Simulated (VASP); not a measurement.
Input of a VASP 6.6.1 run:

INCAR

```
SYSTEM = AlP
PREC = Accurate
ENCUT = 520
EDIFF = 1E-6
ISMEAR = 0
SIGMA = 0.02
LREAL = .False.
LASPH = .True.
NELM = 60
ALGO = Fast
ISIF = 2
LWAVE = .False.
LCHARG = .False.
NBANDS = 16
```

The input KPOINTS:

```
regular mesh
0
Gamma
  6 5 6
  0 0 0
```

Contents of POSCAR:

```
AlP                                     
1.0
    3.8596256218      0.0000000000      0.0000000000
    0.0000000000      5.4583349000      0.0000000000
    0.0000000000      0.0000000000      3.8339359556
  Al              P             
     2     2
Direct
     0.0000000000000000    0.9994922061911665    0.0000000000000000
     0.5000000000000000    0.4994922061911666    0.5000000000000000
     0.0000000000000000    0.2505077938088334    0.5000000000000000
     0.5000000000000000    0.7505077938088335    0.0000000000000000
```

File KPOINTS_OPT:

```
path GXSYGZURTZ,YT,UX,SR
20
line-mode
reciprocal
 0.0000000000  0.0000000000  0.0000000000  G
-0.5000000000  0.0000000000  0.0000000000  X

-0.5000000000  0.0000000000  0.0000000000  X
-0.5000000000  0.0000000000 -0.5000000000  S

-0.5000000000  0.0000000000 -0.5000000000  S
 0.0000000000  0.0000000000 -0.5000000000  Y

 0.0000000000  0.0000000000 -0.5000000000  Y
 0.0000000000  0.0000000000  0.0000000000  G

 0.0000000000  0.0000000000  0.0000000000  G
 0.0000000000 -0.5000000000  0.0000000000  Z

 0.0000000000 -0.5000000000  0.0000000000  Z
-0.5000000000 -0.5000000000  0.0000000000  U

-0.5000000000 -0.5000000000  0.0000000000  U
-0.5000000000 -0.5000000000 -0.5000000000  R

-0.5000000000 -0.5000000000 -0.5000000000  R
 0.0000000000 -0.5000000000 -0.5000000000  T

 0.0000000000 -0.5000000000 -0.5000000000  T
 0.0000000000 -0.5000000000  0.0000000000  Z

 0.0000000000  0.0000000000 -0.5000000000  Y
 0.0000000000 -0.5000000000 -0.5000000000  T

-0.5000000000 -0.5000000000  0.0000000000  U
-0.5000000000  0.0000000000  0.0000000000  X

-0.5000000000  0.0000000000 -0.5000000000  S
-0.5000000000 -0.5000000000 -0.5000000000  R
```

Potentials or basis: VASP PAW LDA potentials, release 64 (Al, P).

The run is started by

```console
$ cat potpaw_LDA.64/Al/POTCAR potpaw_LDA.64/P/POTCAR > POTCAR
$ mpirun -np 1 vasp_std > vasp.out
```

(1) What does it give for the band gap along the path?

(2) What does it give for the band gap on the k mesh?

(3) What does it give for the pressure?

## Answers

(1) 1.39 eV.

(2) 1.39 eV.

(3) -0.5 GPa.

Timing: the LDA band structure behind this (4 atoms in its input) took 2.3 min of wall time on one MPI rank of Intel Xeon 6975P-C (Granite Rapids). The host was shared, so the time is rough.
